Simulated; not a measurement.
An input and the part of its output that reports the observables at the nuclei.

The cell is a COD entry, relaxed with PBE at fixed cell and then changed (volume scaled by 1.02, ions relaxed).

```yaml
crystal:
  lattice:
    - [8.9227036975, 0.0, 0.0]
    - [0.0, 3.7718152927, 0.0]
    - [0.0, 0.0, 14.112850388]
  atoms:
    - { symbol: Sn, position: [0.1662908232, 0.25, 0.9477621335] }
    - { symbol: Sn, position: [0.8337091768, 0.75, 0.0522378665] }
    - { symbol: Sn, position: [0.6662908232, 0.25, 0.5522378665] }
    - { symbol: Sn, position: [0.3337091768, 0.75, 0.4477621335] }
    - { symbol: Sn, position: [0.4901686059, 0.75, 0.8303497651] }
    - { symbol: Sn, position: [0.5098313941, 0.25, 0.1696502349] }
    - { symbol: Sn, position: [0.9901686059, 0.75, 0.6696502349] }
    - { symbol: Sn, position: [0.0098313941, 0.25, 0.3303497651] }
    - { symbol: S, position: [0.2891290617, 0.25, 0.7856674081] }
    - { symbol: S, position: [0.7108709383, 0.75, 0.2143325919] }
    - { symbol: S, position: [0.7891290617, 0.25, 0.7143325919] }
    - { symbol: S, position: [0.2108709383, 0.75, 0.2856674081] }
    - { symbol: S, position: [0.9806048558, 0.75, 0.8918605539] }
    - { symbol: S, position: [0.0193951442, 0.25, 0.1081394461] }
    - { symbol: S, position: [0.4806048558, 0.75, 0.6081394461] }
    - { symbol: S, position: [0.5193951442, 0.25, 0.3918605539] }
    - { symbol: S, position: [0.3426370504, 0.75, 0.0058856539] }
    - { symbol: S, position: [0.6573629496, 0.25, 0.9941143461] }
    - { symbol: S, position: [0.8426370504, 0.75, 0.4941143461] }
    - { symbol: S, position: [0.1573629496, 0.25, 0.5058856539] }
kpoints:
  mp_grid: { grid: [4, 9, 3] }
scf:
  occupations: { method: fermi_dirac, width: 0.02 }
hamiltonian:
  xc: pbe
  pseudopotentials: { kind: paw }
output:
  forces: true
  stress: true
  populations: true
  efg:
    quadrupole_moments_barn: { Sn: -0.132, S: -0.0694 }
    contact_densities: true
relax:
  f_tol: 0.02
  max_steps: 60
```

The quadrupole moment typed for Sn is that of the 23.9 keV Mössbauer state of ¹¹⁹Sn; the ground state has I = 1/2 and no quadrupole moment.

```sh
dft run input.yaml --threads 4 --pin off --max-ram 8192MiB --backend cpu --events-out ev --progress --plain --runs-dir out
```

The run relaxes the ions first, and the block belongs to the relaxed positions.

Of the output, the block on the nuclei alone is shown; the set-up, the SCF iterations, energies, forces and stress are cut. One atom of each set with nearly equal values is shown.

```
--- PAW observables at the nuclei: V_zz in 10²¹ V/m², potentials from the cell's mean, atoms counted from 1 ---
  atom   1  Sn V_zz =    -3.070883   η = 0.7155   by run symmetry: allowed   C_q = +9.8015 MHz
            electrostatic potential = -8169.768590 V   contact ρ = 1236315.131688 e/Å³
  atom   5  Sn V_zz =   -12.377414   η = 0.7277   by run symmetry: allowed   C_q = +39.5056 MHz
            electrostatic potential = -8170.512356 V   contact ρ = 1236477.074409 e/Å³
  atom   9  S  V_zz =    +5.346969   η = 0.1597   by run symmetry: allowed   C_q = -8.9727 MHz
            electrostatic potential = -1634.521307 V   contact ρ = 19771.085092 e/Å³
  atom  13  S  V_zz =    -4.038535   η = 0.2962   by run symmetry: allowed   C_q = +6.7770 MHz
            electrostatic potential = -1634.213514 V   contact ρ = 19771.228301 e/Å³
  atom  17  S  V_zz =    -5.582699   η = 0.9528   by run symmetry: allowed   C_q = +9.3682 MHz
            electrostatic potential = -1634.379250 V   contact ρ = 19770.943287 e/Å³
```

The relaxation (4 steps) took 1.8 min of wall time (7 min of CPU time) and 2.2 GiB at its peak, on 4 threads of Arm Neoverse V1 (aarch64; 8 cores open to the job, memory cap 8.0 GiB, no GPU), a shared host with a load of 0.6 a core.

Without spin–orbit coupling (the program notes it for Sn) the gradients can shift by some per cent, and by up to a factor of two, as the program warns.
